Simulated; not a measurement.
TlF: stable or not

The cell was found from a structure generator's guess, not taken from experiment.

Theory: DFT PBE, scalar-relativistic, plane waves, PAW. Settings of the last relaxation (2-atom cell): 420 eV, 6×6×6 k points, Gaussian smearing of 0.02 eV, no spin polarisation.

```
Tl F
1.0
     0.00000    3.07980    3.07980
     3.07980    0.00000    3.07980
     3.07980    3.07980    0.00000
Tl F
1 1
Direct
  0.00000 0.00000 0.00000
  0.75000 0.75000 0.75000
```

Formation energies are uncorrected and refer to the elements' standard structures at the same level (F₂ as a molecule).

Q: These tests were run: energy against the elements; phonons on a 4×4×4 q mesh; elastic tensor. What do they show?

A:

| test | result |
| --- | --- |
| energy against the elements | −1.676 eV/atom |
| phonons on a 4×4×4 q mesh | imaginary modes down to 30i cm⁻¹ |
| elastic tensor | least eigenvalue 1 GPa |

It fails one test: phonons on a 4×4×4 q mesh. So it isn't even a local minimum.

Spin–orbit coupling, which can matter for Tl, is left out. The run for the phonons used an 8×8×8 k mesh. The run for the elastic tensor used an 8×8×8 k mesh.

Wall time of the runs, where recorded: PBE single point (2 atoms), 1.2 s; PBE cell relaxation (2 runs, 2 atoms), 4.8 to 8.5 s each; PBE elastic-constant run (2 atoms), 97 s; PBE phonon run, 6.1 min. They ran on one thread of Arm Neoverse V1. This isn't a like-for-like benchmark. The hosts were shared with other jobs. The program was a development build.
